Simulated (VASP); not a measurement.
# NbSi₂: convergence, electron localisation function

NbSi₂, P6_222 (no. 180), 9 atoms in the cell. PBE, electron localisation function; PAW potentials Nb_sv, Si (PBE set). VASP 6.6.1.

Wanted: ELF at bond middles within 0.01 by Fourier interpolation.

POSCAR:
```
NbSi2
1.0
    4.8190000000      0.0000000000      0.0000000000
   -2.4095000000      4.1733764208      0.0000000000
    0.0000000000      0.0000000000      6.5920000000
Nb Si
3 6
Direct
    0.0000000000      0.5000000000      0.1666666667
    0.5000000000      0.5000000000      0.8333333333
    0.5000000000      0.0000000000      0.5000000000
    0.3198000000      0.1599000000      0.1666666667
    0.1599000000      0.8401000000      0.8333333333
    0.8401000000      0.6802000000      0.5000000000
    0.6802000000      0.8401000000      0.1666666667
    0.8401000000      0.1599000000      0.8333333333
    0.1599000000      0.3198000000      0.5000000000
```

The series start from Cutoff ENCUT (eV): 500; k mesh: 5 × 5 × 3; PREC: Accurate; SCF threshold EDIFF (eV): 1e-6. Each series keeps the choices made before it, and each single choice may use up half of a tolerance.

## Cutoff ENCUT (eV)

| Cutoff ENCUT (eV) | ELF at bond middles, largest deviation (by Fourier interpolation) | SCF iterations | Time (s) |
|---|---|---|---|
| 300 | 0.006 | 14 | 6.1 |
| 400 | 0.002 | 14 | 8.0 |
| 500 | 0.002 | 14 | 10 |
| 700 (reference) | 0.000 | 14 | 17 |

Chosen: 400, the loosest value from which every tighter one stays within half of the tolerance.

## k mesh

| k mesh | ELF at bond middles, largest deviation (by Fourier interpolation) | SCF iterations | Time (s) |
|---|---|---|---|
| 3 × 3 × 2 | 0.004 | 14 | 5.8 |
| 4 × 4 × 3 | 0.002 | 14 | 7.0 |
| 5 × 5 × 3 | 0.002 | 14 | 8.0 |
| 7 × 7 × 4 | 0.001 | 14 | 16 |
| 9 × 9 × 6 (reference) | 0.000 | 14 | 31 |

Chosen: 3 × 3 × 2.

## PREC

| PREC | ELF at bond middles, largest deviation (by Fourier interpolation) | SCF iterations | Time (s) |
|---|---|---|---|
| Normal | 0.000 | 14 | 4.1 |
| Accurate (reference) | 0.000 | 14 | 5.8 |

Chosen: Normal.

## SCF threshold EDIFF (eV)

| SCF threshold EDIFF (eV) | ELF at bond middles, largest deviation (by Fourier interpolation) | SCF iterations | Time (s) |
|---|---|---|---|
| 0.001 | 0.000 | 10 | 3.1 |
| 0.0001 | 0.000 | 11 | 3.3 |
| 1e-6 (reference) | 0.000 | 14 | 4.1 |

Chosen: 0.001.

## All choices together

| Input | ELF at bond middles, largest deviation (by Fourier interpolation) |
|---|---|
| program defaults, k points 0.5 per Å apart (naive) | 0.008 |
| chosen settings | 0.002 |
| reference settings throughout | 0.000 |

The tolerance is met.

Values of the reference run: ELF at bond middles: 0.7194, 0.376 by Fourier interpolation.

## The input

INCAR:
```
SYSTEM = NbSi2
  ALGO = Normal
  EDIFF = 0.001
  ENCUT = 400
  GGA = PE
  ISMEAR = 0
  LASPH = .True.
  LCHARG = .False.
  LELF = .True.
  LMAXMIX = 4
  LREAL = .False.
  LWAVE = .False.
  NBANDS = 42
  NELM = 120
  NPAR = 1
  PREC = Normal
  SIGMA = 0.05
```

KPOINTS:
```
Automatic mesh
0
Gamma
  3 3 2
  0 0 0
```

Commands:
```
cat potpaw_PBE.64/Nb_sv/POTCAR potpaw_PBE.64/Si/POTCAR > POTCAR
mpirun -np 4 vasp_std > vasp.out
```

The naive input happens to agree within the tolerance here, in 2.7 s.

The chosen input took VASP 6.6.1 3.1 s on 4 cores (AMD EPYC 9R45 (Zen 5)), a shared host.

## An input that fails: ELF asked in a non-collinear run

It ends without the result that was asked for.

Changes against the starting input:
```
- NBANDS = 42
+ LNONCOLLINEAR = True
+ MAGMOM = 27*0
- vasp_std
+ vasp_ncl
```
